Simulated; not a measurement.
# Is this HfTi2O6 structure stable?

The structure comes from a generated guess, relaxed at this level; another structure or a mixture of phases may lie lower.

These are results of DFT PBE, scalar-relativistic, plane waves, PAW, not measurements. The final run on the 9-atom cell used 420 eV, a Γ-centred 6×6×4 mesh, 0.02 eV smearing and no spin polarisation.

```cif
data_structure
_symmetry_space_group_name_H-M 'C2'
_symmetry_Int_Tables_number 5
_cell_length_a 10.3537
_cell_length_b 5.8099
_cell_length_c 6.4762
_cell_angle_alpha 90.000
_cell_angle_beta 90.093
_cell_angle_gamma 90.000
_cell_volume 389.57
loop_
_atom_site_label
_atom_site_type_symbol
_atom_site_symmetry_multiplicity
_atom_site_Wyckoff_symbol
_atom_site_fract_x
_atom_site_fract_y
_atom_site_fract_z
_atom_site_occupancy
Hf1 Hf 2 a 0.00000 0.50133 0.00000 1
Ti1 Ti 4 c 0.74997 0.74940 0.33762 1
O1 O 4 c 0.61113 0.81168 0.17511 1
O2 O 4 c 0.78152 0.99754 0.50234 1
O3 O 4 c 0.61122 0.19071 0.82531 1
```

Formation energies are uncorrected and refer to the elements' standard structures at the same level (O₂ as a molecule).

Question: These tests were run: energy against the elements; phonons at Γ. What do they show?

Answer:

```csv
test,result
energy against the elements,−3.081 eV/atom
phonons at Γ,lowest optical mode 21 cm⁻¹
```

It fails none of these tests. Whether a mixture of other phases lies lower isn't tested here. Phonons away from Γ weren't computed.

These runs have no spin–orbit coupling, which can matter for Hf. The run for the phonons used a 6×6×4 k mesh.

Wall time of the runs, where recorded: PBE single point (9 atoms), 56 s; PBE cell relaxation (2 runs, 9 atoms), 5.8 to 17 min each; PBE phonon run, 19 min. They ran on 4 threads of Intel Xeon at 2.5 GHz (Skylake/Cascade Lake). Launch command: `dft run input.yaml --threads 4 --pin off --max-ram 8192MiB --backend cpu --events-out ev --progress --plain --runs-dir out`. Each time covers all that its run computed. The hosts were shared, and the program was a development build.
